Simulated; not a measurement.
`FB[SeH]` + acetic acid → `CC(=O)OBF` + H₂Se at 298.15 K and 1 bar (ligand exchange at a B–Se bond).

Computed with an electronic-structure code on PBE0-D4/def2-TZVP structures; ΔE is electronic, products minus reactants. CCSD(T)/CBS is the MP2 limit (def2-TZVPP, def2-QZVPP) plus CCSD(T) − MP2 in def2-TZVPP, frozen cores. For Se outer-core shells are correlated without core-valence functions, which leaves a few kJ/mol of doubt a bond. Scalar relativity is left out up to krypton. One conformer a species, not always the lowest.

| species | CCSD(T)/CBS energy (Eh) | H − E (kJ/mol) | S (J/(mol·K)) |
| --- | --- | --- | --- |
| `FB[SeH]` | -2526.56401 | 75.0 | 281.6 |
| `CC(=O)O` | -228.87529 | 177.3 | 287.6 |
| `CC(=O)OBF` | -353.55713 | 197.9 | 341.5 |
| H₂Se | -2401.89790 | 45.8 | 219.1 |

H − E and S are ideal-gas, rigid-rotor, harmonic terms from PBE0-D4/def2-TZVP, for one conformer and one mirror image of each species. 1 Eh = 2625.50 kJ/mol, R = 8.31446 J/(mol·K).

Question: By hand: ΔE, ΔH, ΔS and ΔG.

Answer: ΔE = (-353.55713) + (-2401.89790) − (-2526.56401) − (-228.87529) = -0.01573 Eh = -41.3 kJ/mol. Δ(H − E) = 197.9 + 45.8 − 75.0 − 177.3 = -8.6, so ΔH = -49.9 kJ/mol. ΔS = 341.5 + 219.1 − 281.6 − 287.6 = -8.6 J/(mol·K). ΔG = -49.9 − 298.15 × (-8.6)/1000 = -47.3 kJ/mol.

Question: By hand: the equilibrium constant, and the temperature at which ΔG would vanish if ΔH and ΔS stayed fixed.

Answer: log₁₀ K = −ΔG/(RT ln 10) = 8.3. ΔG = 0 at ΔH/ΔS = 5802 K, far beyond where these terms or the molecules hold.

The number of gas molecules stays the same, so ΔS is small and ΔH decides. A doubt of 5 kJ/mol in ΔE shifts log₁₀ K by 0.9 here. Other conformers and mirror images would add mixing entropy, several J/(mol·K) or more a flexible species. These are equilibria of isolated gas molecules and say nothing of rates. Largest T1 diagnostic: 0.015 (customary marks: 0.02 for closed shells, 0.045 for open ones).

Wall-clock times of runs on species here (3 to 10 atoms): PBE0-D4/def2-TZVPP single point (4 runs), 0.56 to 1.9 s each; MP2/def2-QZVPP single point (3 runs), 8 to 15 s each; PBE0-D4/def2-TZVP relaxation (4 runs), 3.7 to 22 s each; PBE0-D4/def2-TZVP vibrational analysis (4 runs), 4.5 s to 1.7 min each. They ran on 2 to 4 threads of AMD EPYC 7R13 or Arm Neoverse V2 (where recorded). Some hosts were shared with other jobs. The program was a development build.
